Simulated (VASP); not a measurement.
# TlF: convergence, self-consistent run

TlF, molecule in box, 2 atoms in the cell. AM05; PAW potentials F, Tl_d (PBE set). VASP 6.6.1.

Wanted: energy within 1 meV/atom.

POSCAR:
```
TlF
1.0
    9.0000000000      0.0000000000      0.0000000000
    0.0000000000      9.0000000000      0.0000000000
    0.0000000000      0.0000000000     12.0000000000
F Tl
1 1
Direct
    0.5014444400      0.5023333300      0.4159817500
    0.5014444400      0.5023333300      0.5896849200
```

## Way to the ground state

| Way to the ground state | Energy less reference (meV/atom) | Time (s) |
|---|---|---|
| all bands at once from scratch | 0.0 | 183 |
| PBE orbitals, then all bands at once (ALGO All, ISEARCH 1) (time of both runs) | 0.0 | 525 |
| plain run (ALGO Normal) | no result | 550 |
| PBE orbitals, then ALGO Normal | crashed | 373 |
| ALGO Fast | no result | 552 |
| PBE orbitals, then damped steps (TIME 0.2) (time of both runs) | 0.0 | 310 |
| PBE orbitals, then damped steps (TIME 0.5) (time of both runs) | 0.0 | 219 |
| linear mixing | no result | 498 |

Chosen: all bands at once from scratch; no other choice that stays within half of the tolerance saves 30 % of the time.

VASP's message with PBE orbitals, then ALGO Normal: ERROR FEXCP: supplied Exchange-correletion table is too small, maximal index : 6542.

## The input

INCAR:
```
SYSTEM = TlF
GGA      = AM             ! functional
ISMEAR   = 0              ! smearing method
SIGMA    = 0.03           ! smearing width, eV
LWAVE    = .FALSE.        ! write WAVECAR
LCHARG   = .FALSE.        ! write CHGCAR
ISIF     = 0              ! what is computed and relaxed
NELM     = 100            ! most SCF steps
ALGO     = All            ! electronic algorithm
PREC     = Accurate       ! precision mode
LASPH    = .TRUE.         ! aspherical terms in the spheres
LREAL    = .FALSE.        ! projectors in reciprocal space
EDIFF    = 1E-6           ! SCF threshold, eV
GGA_COMPAT= .FALSE.      
ENCUT    = 520            ! plane-wave cutoff, eV
EFERMI   = MIDGAP       
NELMDL   = -8           
ISEARCH  = 1             
```

KPOINTS:
```
k-points
0
Gamma
  1 1 1
```

Commands:
```
cat potpaw_PBE.64/F/POTCAR potpaw_PBE.64/Tl_d/POTCAR > POTCAR
mpirun -np 1 vasp_gam > vasp.out
```

The chosen input took VASP 6.6.1 183 s on 1 core (Intel Xeon Platinum 8488C (Sapphire Rapids)), a shared host.
